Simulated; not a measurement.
Method: DFT PBE, scalar-relativistic, plane waves, PAW. Settings: cutoff 420 eV, Γ-centred meshes spaced at most about 0.3 Å⁻¹, and about 0.25 Å⁻¹ or finer for metals (2π included), Gaussian smearing. Spin is collinear.

These are static total energies at zero pressure.

Two relaxed structures of MnAgC₆N₆:

1. (parallel moments up to 2.3 μB)

```
CELL_PARAMETERS angstrom
0.00000 5.42612 5.42612
5.42612 0.00000 5.42612
5.42612 5.42612 0.00000
ATOMIC_POSITIONS crystal
Mn 0.00000 0.00000 0.00000
Ag 0.50000 0.50000 0.50000
C 0.81792 0.18208 0.18208
C 0.18208 0.81792 0.18208
C 0.18208 0.18208 0.81792
C 0.18208 0.81792 0.81792
C 0.81792 0.18208 0.81792
C 0.81792 0.81792 0.18208
N 0.71051 0.28950 0.28950
N 0.28950 0.71051 0.28950
N 0.28950 0.28950 0.71051
N 0.28950 0.71051 0.71051
N 0.71051 0.28950 0.71051
N 0.71051 0.71051 0.28950
```

2. (parallel moments up to 1.8 μB)

```
CELL_PARAMETERS angstrom
0.00000 5.32438 5.32438
5.32438 0.00000 5.32438
5.32438 5.32438 0.00000
ATOMIC_POSITIONS crystal
Mn 0.50000 0.50000 0.50000
Ag 0.00000 0.00000 0.00000
C 0.79136 0.20864 0.20864
C 0.20864 0.79136 0.20864
C 0.20864 0.20864 0.79136
C 0.20864 0.79136 0.79136
C 0.79136 0.20864 0.79136
C 0.79136 0.79136 0.20864
N 0.68184 0.31816 0.31816
N 0.31816 0.68184 0.31816
N 0.31816 0.31816 0.68184
N 0.31816 0.68184 0.68184
N 0.68184 0.31816 0.68184
N 0.68184 0.68184 0.31816
```

Task: Which placement of the atoms is lower in energy, and by how much?

Result: Cell 1 is lower, by 33 meV/atom. The two share one framework of sites and differ in which element sits where. Cell 1 has space group Fm-3m (No. 225), 22.8 Å³/atom and no gap on its mesh; cell 2 has space group Fm-3m (No. 225), 21.6 Å³/atom and no gap. The shortest distance is 1.17 Å (C–N) in cell 1 and 1.17 Å (C–N) in cell 2. The lower one is the more open, so pressure narrows the difference. Even the lower one lies +0.65 eV/atom against the reference forms of the elements (uncorrected), so neither is stable at this level. In cell 1, around Mn lie 6 C at 1.98 Å; Ag has 6 N at 2.28 Å; around C lie 1 N at 1.17 Å and 1 Mn at 1.98 Å; N is surrounded by 1 C at 1.17 Å and 1 Ag at 2.28 Å. In cell 2, around Mn lie 6 N at 1.94 Å; Ag is surrounded by 6 C at 2.22 Å; C has 1 N at 1.17 Å and 1 Ag at 2.22 Å; N has 1 C at 1.17 Å and 1 Mn at 1.94 Å. Both come from invented guesses.

In such compounds of Mn a zero gap at this level may well be an artefact, since no Hubbard U is applied. The magnetic state reached may not be the lowest. Cells relaxed within their symmetry can be saddle points.
